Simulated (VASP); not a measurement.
# PtS: single point with r2SCAN

Crystal: PtS.

```
Pt S
1.0
     0.00000    2.89541    2.89541
     2.89541    0.00000    2.89541
     2.89541    2.89541    0.00000
Pt S
1 1
Direct
  0.00000 0.00000 0.00000
  0.25000 0.25000 0.25000
```

The cell comes from a database or a generator and needn't be the stable form of this composition.

```yaml
Program: VASP 6.6.1
Task: single point
Functional: r2SCAN
Potentials_or_basis: VASP PAW PBE potentials, release 64 (Pt, S)
Cutoff: 520 eV
k_mesh: 6 × 6 × 6
Occupations: gaussian, width 0.05 eV
Spin: collinear spin, random start
Starting_moments: "[-0.04, 0.0] μB"
```

- Pressure: -16.3 GPa
- Band gap on the k mesh: none (metal or under the smearing width)
- Net moment: 0.00 μB per cell
- Valence electrons inside the program's atomic spheres: Pt 8.96; S 3.51

Levels at points of the mesh, in eV from the Fermi level:
Spin up:
| k point | band 5 | band 6 | band 7 | band 8 | band 9 | band 10 | band 11 | band 12 |
| --- | --- | --- | --- | --- | --- | --- | --- | --- |
| (0.00, 0.00, 0.00) | -2.43 | -2.43 | 0.86 | 1.74 | 1.74 | 1.74 | 7.28 | 7.28 |
| (0.50, 0.00, 0.00) | -2.26 | -2.26 | -2.01 | 0.45 | 0.45 | 3.06 | 7.78 | 8.23 |
| (0.50, 0.50, 0.00) | -2.32 | -2.05 | -2.04 | -1.03 | -1.03 | 4.95 | 5.15 | 9.34 |
Spin down:
| k point | band 4 | band 5 | band 6 | band 7 | band 8 | band 9 | band 10 | band 11 | band 12 |
| --- | --- | --- | --- | --- | --- | --- | --- | --- | --- |
| (0.00, 0.00, 0.00) | -5.14 | -2.43 | -2.43 | 0.86 | 1.74 | 1.74 | 1.74 | 7.28 | 7.28 |
| (0.50, 0.00, 0.00) | -4.82 | -2.26 | -2.26 | -2.01 | 0.45 | 0.45 | 3.06 | 7.78 | 8.23 |
| (0.50, 0.50, 0.00) | -4.20 | -2.32 | -2.05 | -2.04 | -1.03 | -1.03 | 4.95 | 5.15 | 9.34 |

It took 45 s on 1 thread of Intel(R) Xeon(R) Platinum 8559C (Emerald Rapids) (shared host), peak memory 0.2 GiB.

Caveat: so large a pressure means that the cell lies far from this level's equilibrium, or that cutoff or potentials fall short; the potentials were made for another functional, which shifts forces and pressure. The run has no spin-orbit coupling, so splittings on Pt are missing.
